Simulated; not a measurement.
**In (In (11-20), 2 layers): a single-point run**

Wanted: a converged single-point run for In (In (11-20), 2 layers), and a check of what comes out. The structure is shown as the input types it.

Program: an electronic-structure code. Level of theory: DFT, PBEsol, all-electron LAPW, scalar-relativistic (as first typed). These are calculated values, not measurements.

## (1) The structure to begin with

Symmetry: Pbcm, No. 57, orthorhombic system. Conventional cell: a = 17.652 Å, b = 5.722 Å, c = 5.450 Å, α = 90.00°, β = 90.00°, γ = 90.00°. In (site symmetry m) has 6 In at 3.30 to 3.33 Å in its first shell of neighbours.

Structure file:

```cif
data_structure
_symmetry_space_group_name_H-M 'Pbcm'
_symmetry_Int_Tables_number 57
_cell_length_a 17.6517
_cell_length_b 5.7218
_cell_length_c 5.4497
_cell_angle_alpha 90.000
_cell_angle_beta 90.000
_cell_angle_gamma 90.000
_cell_volume 550.41
loop_
_atom_site_label
_atom_site_type_symbol
_atom_site_symmetry_multiplicity
_atom_site_Wyckoff_symbol
_atom_site_fract_x
_atom_site_fract_y
_atom_site_fract_z
_atom_site_occupancy
In1 In 4 d 0.45321 0.91667 0.25000 1
```

## (2) The run

input.yaml

```yaml
crystal:
  lattice:
    - [5.7217878879, 0.0, 0.0]
    - [0.0, 5.4496538129, 0.0]
    - [0.0, 0.0, 17.6517]
  atoms:
    - { symbol: In, position: [0.083333333, 0.75, 0.4532130648] }
    - { symbol: In, position: [0.416666667, 0.25, 0.4532130648] }
    - { symbol: In, position: [0.583333333, 0.75, 0.5467869352] }
    - { symbol: In, position: [0.916666667, 0.25, 0.5467869352] }
kpoints:
  mp_grid: { grid: [7, 8, 1] }
scf:
  occupations: { method: fermi_dirac, width: 0.1 }
  convergence: { dr2_threshold: 1.0e-20 }
  max_iter: 75
hamiltonian:
  xc: pbesol
  pseudopotentials: { kind: all_electron, lapw: { basis_error: 0.001 } }
output:
  forces: true
  stress: true
  eigenvalues: true
  populations: true
efield:
  axis: 3
  amplitude: 0
  dipole_correction: true
```

Started as:

```sh
$ dft run input.yaml --threads 1 --pin off --max-ram 3584MiB --backend cpu --events-out ev --progress --plain --runs-dir out
```

What happens when this is run?

The run converged and reported no error. Convergence says nothing about whether the input makes sense.

In the input, scf.convergence.dr2_threshold is 1.0e-20. The risk: threshold needlessly tight. Once met, so tight a threshold does no harm; it costs cycles.

Run again and compare: delete scf.convergence.dr2_threshold (the default then holds).

Cost: of two timed runs behind this (inputs of 4 atoms), the shorter took 24 s of wall time and the longer 1.7 min, on one thread of Intel Xeon Platinum 8488C (Sapphire Rapids). The hosts were shared, so the times are rough. The program was a development build.
